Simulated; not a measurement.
**One structure, 3 elements: Al3Ni2, Al3Pd2, Al3Pt2**

Plane-wave DFT with scalar-relativistic PAW potentials, cutoff 420 eV, Γ-centred meshes chosen by cell and gap, Gaussian smearing with energies taken to zero width. Every cell was relaxed (cell and atoms) in a run of its own, within the symmetry of its start. Functional: PBE.

All members share space group R-3m and the same sites; only the element on one set of sites changes (Ni, Pd, Pt). Members needn't be the stable form of their composition. Energies over the elements, where given, are against the elements' standard states in the same functional (H₂, N₂, O₂ and halogens uncorrected, Hg as a solid). The first member:

Space group R-3m:H (No. 166). a = 2.774 Å, b = 2.774 Å, c = 30.070 Å, α = 90.00°, β = 90.00°, γ = 120.00°
| atom | site | symmetry | x | y | z |
| --- | --- | --- | --- | --- | --- |
| Al | 3a | -3m | 0.0000 | 0.0000 | 0.0000 |
| Al | 6c | 3m | 0.3333 | 0.6667 | 0.8728 |
| Ni | 6c | 3m | 0.6667 | 0.3333 | 0.7309 |

Task: How do size, gap and binding change down the group?

Result:
| compound | V (Å³/atom) | a (Å) | c (Å) | energy over elements (eV/atom) |
| --- | --- | --- | --- | --- |
| Al3Ni2 | 13.36 | 2.774 | 30.070 | -0.347 |
| Al3Pd2 | 15.37 | 2.923 | 31.146 | -0.588 |
| Al3Pt2 | 15.49 | 2.941 | 31.015 | -0.639 |

Over the series the volume grows at each step down the group; all are metallic on the mesh; binding against the elements strengthens. Pt is hardly larger than Pd here (15.49 against 15.37 Å³/atom), as one expects from the lanthanide contraction and relativistic shrinking of 6s.

Spin-orbit coupling is left out, which matters for the bands of heavy elements. Spin polarisation was left out, and a magnetic state may lie lower.

Cost: 7 timed runs behind this needed 1.9 s to 5.5 min of wall time each (median 17 s), on one thread of Intel Xeon 6975P-C (Granite Rapids) or Intel Xeon Platinum 8259CL (Skylake/Cascade Lake), where recorded. Launch command of the longest: `dft run input.yaml --threads 1 --pin off --max-ram 2560MiB --backend cpu --events-out ev --progress --plain --runs-dir out`. Some hosts were shared, so the times are rough. The program was a development build.
